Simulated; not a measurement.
The cell is an ordered 8-atom cell of AlBAs₂ on the zincblende lattice (Cm); cell and atoms were relaxed with r2SCAN. Space group Cm (No. 8), monoclinic; conventional cell a = 12.166 Å, b = 3.664 Å, c = 6.542 Å, β = 99.2°, 18.00 Å³ an atom. B is surrounded by 4 As at 2.11–2.17 Å; Al is surrounded by 4 As at 2.41–2.45 Å; B is surrounded by 4 As at 2.08–2.18 Å; Al is surrounded by 4 As at 2.39–2.46 Å; As is surrounded by 2 B at 2.17 Å and 2 Al at 2.43–2.45 Å; As is surrounded by 2 B at 2.11 Å and 2 Al at 2.41 Å; As is surrounded by 3 B at 2.11–2.18 Å and 1 Al at 2.46 Å; As is surrounded by 1 B at 2.08 Å and 3 Al at 2.39–2.41 Å.

```yaml
crystal:
  lattice:
    - [6.08292, -1.83223, 0.03019]
    - [6.08292, 1.83223, 0.03019]
    - [-1.07491, 0.00000, 6.45329]
  atoms:
    - { symbol: B, position: [0.99640, 0.99640, 0.97884] }
    - { symbol: Al, position: [0.50397, 0.50397, 0.50251] }
    - { symbol: B, position: [0.25476, 0.25476, 0.76498] }
    - { symbol: Al, position: [0.74605, 0.74605, 0.24603] }
    - { symbol: As, position: [0.54473, 0.54473, 0.14692] }
    - { symbol: As, position: [0.07933, 0.07933, 0.71897] }
    - { symbol: As, position: [0.82107, 0.82107, 0.91796] }
    - { symbol: As, position: [0.30370, 0.30370, 0.47377] }
```

3 runs of a plane-wave code on this cell differ in the functional (and in the settings that go with it). Levels are in eV from each run's valence top; v1 is the last filled band, c1 the first empty one.

Run A, mean stress -0.6 GPa (compression positive):
```
point     v5     v3     v1    c1    c2    c3
    Γ  -1.92  -0.54   0.00  2.38  2.86  3.69
    C  -4.03  -3.15  -1.83  3.10  3.41  4.17
   Y₂  -1.88  -1.26  -0.48  2.12  2.43  2.54
```

Run B, mean stress +1.8 GPa (compression positive):
```
point     v5     v3     v1    c1    c2    c3
    Γ  -1.78  -0.54   0.00  0.95  1.38  2.22
    C  -3.70  -2.90  -1.71  1.72  2.01  2.69
   Y₂  -1.77  -1.20  -0.41  0.76  1.04  1.17
```

Run C, mean stress 0.0 GPa (compression positive):
```
point     v5     v3     v1    c1    c2    c3
    Γ  -1.85  -0.54   0.00  1.24  1.68  2.58
    C  -3.81  -3.01  -1.78  2.05  2.32  3.07
   Y₂  -1.83  -1.23  -0.45  1.03  1.33  1.44
```

Question: Match the runs to PBE, r2SCAN, PBE0.

Answer: A is PBE0, B is PBE, C is r2SCAN. In order of the gap: PBE 0.71, r2SCAN 1.01, PBE0 2.01 eV.

Note: simulated data, non-magnetic, for a generated structure that need not be the stable one.

Spin-orbit coupling is left out.

The stress of a hybrid is loosely converged in these runs.

The meshes of the hybrids are coarse, so their gaps aren't converged to the digits shown.

Wall-clock times with 8 atoms in the input: PBE band structure, 19 s; r2SCAN single point, 38 s; PBE relaxation, 55 s; r2SCAN relaxation, 78 s; PBE0 single point, 2 min. They ran on 4 threads of Arm Neoverse V1. Launch command: `dft run input.yaml --threads 4 --pin off --max-ram 6451MiB --backend cpu --events-out ev --progress --plain --runs-dir out`. The times give a sense of scale, and aren't a controlled comparison. The hosts were shared, and the program was a development build.
